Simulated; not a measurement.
All numbers below come from DFT PBE, scalar-relativistic, plane waves, PAW. All cells share a 420 eV cutoff and Γ-centred k meshes spaced about 0.3 Å⁻¹ or finer (0.25 for metals, 2π included). No spin polarisation.

Relaxed structures of AsSe₃, with energies over the first row. Coordination counts Se atoms around As (those within 1.25 times the shortest such distance or 1.15 times the sum of covalent radii; a plus sign parts nearer from farther groups).

| # | form | sites | V (Å³/atom) | coordination | ΔE (meV/atom) |
| --- | --- | --- | --- | --- | --- |
| 1 | R-3m | As 6c; Se 6c, 6c, 3a, 3b | 25.6 | As 6 | 0 |
| 2 | P2_1/m | As 2e; Se 2e, 2e, 2e | 31.1 | As 1+4 | 55 |
| 3 | P-31m | As 2d; Se 6k | 29.3 | As 6 | 121 |
| 4 | Im-3m | As 2a; Se 6b | 22.3 | As 6 | 144 |

A further structure, relaxed alike:

Space group P-3 (No. 147). a = 8.047 Å, b = 8.047 Å, c = 4.466 Å, α = 90.00°, β = 90.00°, γ = 120.00°
```json
{"atom": "As", "site": "2d", "symmetry": "3..", "x": "0.3333", "y": "0.6667", "z": "0.6004"}
{"atom": "Se", "site": "6g", "symmetry": "1", "x": "0.4031", "y": "0.3570", "z": "0.1402"}
```

**Question.** Where does it fall in the ranking, and at what energy?

**Answer.** It falls between rows 2 and 3, 75 meV/atom above row 1, with space group P-3 (No. 147) and 31.3 Å³/atom. Counting Se atoms around As, this cell has As 3 and row 1 has As 6. This cell holds Se–Se pairs (shortest 2.39 Å); in row 1 the shortest Se–Se distance is 2.68 Å, near bonding range too. Around As lie 3 Se at 2.51 Å; Se has 1 Se at 2.39 Å and 1 As at 2.51 Å.

The k mesh leaves some 4 meV/atom of noise in the energy of each metallic cell. No dispersion correction is applied, so the spacing and binding between layers, chains or molecules are poorly described (R-3m, P2_1/m, P-3), and this can change margins and order among such cells. In Im-3m an odd number of electrons in the primitive cell allows no gap without spin; a larger cell or a magnetic state could open one. With atoms moved at random, the further cell came back. Row 1, row 2, row 3 and row 4 had no clear such test and can be saddle points.

Timing: 5 of the runs behind this (PBE cell relaxation; inputs of 4 to 8 atoms) took 28 s to 14 min of wall time each (median 2.4 min), on one thread of Intel Xeon Platinum 8375C (Ice Lake). Launch command: `dft run input.yaml --threads 1 --pin off --max-ram 2560MiB --backend cpu --events-out ev --progress --plain --runs-dir out`. The hosts were shared, and the program was a development build.
